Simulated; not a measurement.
Theory: DFT PBE, scalar-relativistic, plane waves, PAW. Settings: cutoff 420 eV, Γ-centred meshes spaced at most about 0.3 Å⁻¹, and about 0.25 Å⁻¹ or finer for metals (2π included), Gaussian smearing. No spin polarisation.

Each guess is relaxed in cell and atoms at zero pressure, on a coarse mesh first where it starts far from rest and then on a converged one. The steps can't lower the symmetry of the start, but it can rise. Energies are static (0 K, no zero-point motion).

Two unrelaxed guesses for TaGe4:

A.

Space group Pm-3m (No. 221). a = 4.569 Å, b = 4.569 Å, c = 4.569 Å, α = 90.00°, β = 90.00°, γ = 90.00°
```
atom  site  symmetry       x       y       z
  Ta    1b      m-3m  0.5000  0.5000  0.5000
  Ge    1a      m-3m  0.0000  0.0000  0.0000
  Ge    3c    4/mm.m  0.5000  0.5000  0.0000
```

B.

Space group Pm-3m (No. 221). a = 4.834 Å, b = 4.834 Å, c = 4.834 Å, α = 90.00°, β = 90.00°, γ = 90.00°
| atom | site | symmetry | x | y | z |
| --- | --- | --- | --- | --- | --- |
| Ta | 1b | m-3m | 0.5000 | 0.5000 | 0.5000 |
| Ge | 3d | 4/mm.m | 0.5000 | 0.0000 | 0.0000 |
| Ge | 1a | m-3m | 0.0000 | 0.0000 | 0.0000 |

**Question.** Which guess leads to the lower structure, and by how much?

**Answer.** A ends lower, by 0.66 eV/atom. A: Pm-3m at 19.1 Å³/atom → Pm-3m at 25.4 Å³/atom; B: Pm-3m at 22.6 Å³/atom → Pm-3m at 22.0 Å³/atom. Counting Ge atoms around Ta (those within 1.25 times the shortest such distance or 1.15 times the sum of covalent radii, 1.27 where that leaves under three; a plus sign parts nearer from farther groups), the end of A has Ta 6 and the end of B has Ta 12+8. The end of B holds Ge–Ge bonds in all directions (shortest 2.39 Å); in the end of A the shortest Ge–Ge distance is 3.55 Å. End of A. Conventional cell: a = 5.027 Å. Around Ta lie 6 Ge at 2.51 Å; around Ge on a site of symmetry m-3m lie 12 Ge at 3.55 Å (long against covalent radii, as for large ions); around Ge on a site of symmetry 4/mmm lie 2 Ta at 2.51 Å and 12 Ge at 3.55 Å. End of B. Conventional cell: a = 4.789 Å. Ta is surrounded by 12 Ge at 3.39 Å and 8 Ge at 4.15 Å; Ge on a site of symmetry 4/mmm is surrounded by 2 Ge at 2.39 Å, 4 Ta at 3.39 Å and 8 Ge at 3.39 Å; around Ge on a site of symmetry m-3m lie 6 Ge at 2.39 Å.

Ends held by symmetry can be saddle points. Neither end is the lowest form computed: that has space group Immm (No. 71) and lies 0.40 eV/atom below the better end. Even the lowest of the cells shown lies +0.64 eV/atom against the elements. These runs have no spin–orbit coupling, which can matter for Ta. Some structure types and database cells were kept out of the candidates from the start, so a known form may be missing.
